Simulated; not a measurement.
All numbers below come from DFT PBE, scalar-relativistic, plane waves, PAW. Settings: cutoff 420 eV, Γ-centred meshes spaced at most about 0.3 Å⁻¹ (2π included), Gaussian smearing. No spin polarisation in the final relaxations.

Temperature and zero-point effects are left out. All come from trial cells, and lower structures may exist. These are two-dimensional sheets: the third axis spans vacuum and isn't periodic.

Problem. Order these relaxed structures of SiS₂ by energy, lowest first, with the energy over the lowest of them.
A.

```cif
data_structure
_symmetry_space_group_name_H-M 'P 1'
_symmetry_Int_Tables_number 1
_cell_length_a 3.3004
_cell_length_b 3.3004
_cell_length_c 29.0895
_cell_angle_alpha 90.000
_cell_angle_beta 90.000
_cell_angle_gamma 120.000
_cell_volume 274.41
loop_
_atom_site_label
_atom_site_type_symbol
_atom_site_fract_x
_atom_site_fract_y
_atom_site_fract_z
_atom_site_occupancy
Si1 Si 0.00000 0.00000 0.29241 1
S1 S 0.66667 0.33333 0.24691 1
S2 S 0.33333 0.66667 0.33791 1
```

B.

```cif
data_structure
_symmetry_space_group_name_H-M 'P 1'
_symmetry_Int_Tables_number 1
_cell_length_a 3.5279
_cell_length_b 3.5279
_cell_length_c 29.8993
_cell_angle_alpha 90.000
_cell_angle_beta 90.000
_cell_angle_gamma 120.000
_cell_volume 322.27
loop_
_atom_site_label
_atom_site_type_symbol
_atom_site_fract_x
_atom_site_fract_y
_atom_site_fract_z
_atom_site_occupancy
Si1 Si 0.00000 0.00000 0.28625 1
S1 S 0.66667 0.33333 0.24669 1
S2 S 0.00000 0.00000 0.35071 1
```

C.

```cif
data_structure
_symmetry_space_group_name_H-M 'P 1'
_symmetry_Int_Tables_number 1
_cell_length_a 4.1423
_cell_length_b 4.1423
_cell_length_c 28.1942
_cell_angle_alpha 90.000
_cell_angle_beta 90.000
_cell_angle_gamma 120.000
_cell_volume 418.97
loop_
_atom_site_label
_atom_site_type_symbol
_atom_site_fract_x
_atom_site_fract_y
_atom_site_fract_z
_atom_site_occupancy
Si1 Si 0.66667 0.33333 0.30148 1
S1 S 0.00000 0.00000 0.33867 1
S2 S 0.00000 0.00000 0.26429 1
```

Solution. A (0 meV/atom), B (415 meV/atom), C (861 meV/atom). Forms: A p-3m1; B p3m1; C p-6m2. Counting S atoms around Si (those within 1.25 times the shortest such distance or 1.15 times the sum of covalent radii, 1.27 where that leaves under three; a plus sign parts nearer from farther groups; the shortest distance is added where it exceeds 1.18 times the sum of covalent radii): A has Si 6; B has Si 1+3; C has Si 6 from 2.6 Å. C holds S–S pairs (shortest 2.10 Å) (bonds between like non-metal atoms; other contacts aren't counted).

Cells relaxed within their symmetry can be saddle points. Some structure types and database cells were kept out of the candidates from the start, so a known form may be missing.

Timing: 3 of the runs behind this (PBE cell relaxation; inputs of 3 atoms) needed 51 to 94 s of wall time each, on one thread of Intel Xeon at 2.5 GHz (Skylake/Cascade Lake). Launch command: `dft run input.yaml --threads 1 --pin off --max-ram 2560MiB --backend cpu --events-out ev --progress --plain --runs-dir out`. The hosts were shared with other jobs. The program was a development build.
